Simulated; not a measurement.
# CsGeI3, settings compared

The command:

```bash
dft run input.yaml --threads 1 --pin off --max-ram 2560MiB --backend cpu --events-out ev --progress --plain --runs-dir out
```

Input:

```yaml
crystal:
  lattice:
    - [5.945198, 0.0, 0.0]
    - [0.0, 5.945198, 0.0]
    - [0.0, 0.0, 5.945198]
  atoms:
    - { symbol: Ge, position: [0.0, 0.0, 0.0] }
    - { symbol: Cs, position: [0.5, 0.5, 0.5] }
    - { symbol: I, position: [0.5, 0.0, 0.0] }
    - { symbol: I, position: [0.0, 0.5, 0.0] }
    - { symbol: I, position: [0.0, 0.0, 0.5] }
  symmetry: { tolerance: 0.0003 }
kpoints:
  mp_grid: { grid: [3, 3, 3], shift: [0, 0, 0] }
magnetization:
  spin_polarized: false
scf:
  occupations: { method: fermi_dirac, width: 0.0872 }
hamiltonian:
  pseudopotentials: { kind: paw }
  xc: pbe
basis:
  ecutwfc: 420
output:
  forces: true
  stress: true
  eigenvalues: true
```

Origin of the cell: a known structure type with other elements, at an estimated volume, so it need not be a known compound.

Output of this run (shortened):

```
Pseudopotentials: kind: paw
Pseudopotential: Ge, paw, valence charge 14, recommended cutoff 420 eV (normal), Ge.paw
Pseudopotential: Cs, paw, valence charge 9, recommended cutoff 420 eV (normal), Cs.paw
Pseudopotential: I, paw, valence charge 17, recommended cutoff 420 eV (normal), I.paw
Functional definition: PBE
  exchange = pbe_x(kappa = kappa, mu = beta*pi^2/3)
  correlation = pbe_c(beta = beta)
Crystal: 5 atoms, lattice volume = 210.135 Å³
Basis set: ecut = 420 eV, 4067 PW (Γ), exchange–correlation on 80×80×80 points (8 copies of the dense FFT grid, shifted against one another)
Bands: 45, of which v1, the nominal top of the filled ones, is band 37 counted from 1 (36 counted from 0)
Symmetry: 48 space group operations
Space group: Pm-3m (ITA 221), of the structure as read, at distance tolerance 1.8e-3 Å
[… 7 lines left out …]
Initial density: superposition of atomic densities (neutral atoms: chi_scale 0, normalization atom), corrected by the library's trained network
Functional: x = pbe(κ = 0.804, μ = 0.219515), c = pbe(β = 0.066725)
SCF iter   1: F=—  HF=-32508.869724 eV  Δρ=1.23e-3  dr2=3.39e-3
SCF iter   2: F=—  HF=-32508.868234 eV  Δρ=6.99e-4  dr2=1.46e-3
SCF iter   3: F=—  HF=-32508.868267 eV  Δρ=2.21e-4  dr2=9.33e-5
SCF iter   4: F=—  HF=-32508.868290 eV  Δρ=9.93e-5  dr2=2.22e-5
SCF iter   5: F=—  HF=-32508.868297 eV  Δρ=1.58e-5  dr2=5.92e-7
SCF iter   6: F=—  HF=-32508.868297 eV  Δρ=7.57e-6  dr2=1.78e-7
SCF iter   7: F=-32508.868297 eV  HF=-32508.868297 eV  Δρ=2.82e-6  dr2=1.80e-8
SCF 1 converged in 7 iterations: F = -32508.868297 eV  dr2 = 1.80e-8
SCF converged after 7 iterations
Free energy (F): -32508.868297 eV
Harris-Foulkes:  -32508.868297 eV  (|F-HF|=1.35e-8)
Internal energy: -32508.868297 eV  (E = F + TS)
E sigma→0 (E₀):  -32508.868297 eV
Entropy (-TS):   -0.000000 eV (-0.000 meV/atom)
Fermi energy:    5.726011 eV
--- Per-component energies (eV) ---
  E_band       = -1417.166577
  E_kinetic    = 816.212711
  E_local      = -9985.281431  (includes V_loc(G=0)·N_el)
  E_nonlocal   = 170.663611
  E_hartree    = 4864.385753
  E_xc         = -633.290423
  E_vxc        = -575.465515  (∫ρ·V_xc dr)
  E_paw        = -21529.215414  (= ΣΔE_a)
  E_vpaw       = -1572.071869  (= ΣTr[D̂ρ^β])
  E_aug_tail   = 0.000354  (compensation charges beyond the density's cutoff)
  E_ewald      = -6212.343459
  E_smearing   = -0.000000  (= −TS)
  Σ components = -32508.868297   (vs F -32508.868297, Δ=0.00e0)
--- Forces (eV/Å), atoms counted from 1 ---
  atom   1  Ge    -0.000000    -0.000000     0.000000
  atom   2  Cs    -0.000000    -0.000000     0.000000
  atom   3  I      0.000000    -0.000000    -0.000000
  atom   4  I      0.000000     0.000000    -0.000000
  atom   5  I      0.000000     0.000000     0.000000
  max |Σ_I F_I| component: 0.0 eV/Å
--- Stress (GPa, compression-positive) ---
        0.086914       0.000000      -0.000000
       -0.000000       0.086914       0.000000
       -0.000000       0.000000       0.086914
  P = ⅓ Tr σ = 0.0869 GPa (0.869 kbar)
```

The same input was run again with these changes:

1. `scf.lower_state_search` default → "off"
2. `scf.lower_state_search` default → "off"; `scf.occupations.width` 0.0872 → 0.001
3. `hamiltonian.xc` pbe → revpbe
4. `kpoints.mp_grid.grid` [3, 3, 3] → [1, 1, 1]; `scf.eigensolver.kind` default → davidson

| run | end | SCF iterations | P (GPa) | max force component (eV/Å) | moment (μB) | ΔE(σ→0) (meV/atom) |
| --- | --- | --- | --- | --- | --- | --- |
| base | converged | 7 | 0.09 | 0.000 | – | 0 |
| 1 | converged | 7 | 0.09 | 0.000 | – | 0.00 |
| 2 | converged | 7 | 0.09 | 0.000 | – | 0.00 |
| 3 | converged | 7 | 1.05 | 0.000 | – | – |
| 4 | converged | 8 | 0.87 | 0.000 | – | -408.25 |

Energies are compared only where functional, datasets, charge and starting cell are the same.

Not properties of the system: run 4 (too coarse or loose: `kpoints.mp_grid.grid` = [1, 1, 1]).

Caveats of the base run: no spin-orbit coupling, though heavy elements are present.

Run 3: forces of this functional can be a tenth off on datasets made under PBE.

The base run took 2.2 s on 1 thread of Intel(R) Xeon(R) 6975P-C (Granite Rapids), on a shared host, peak memory 0.54 GiB, from the program's own first density.
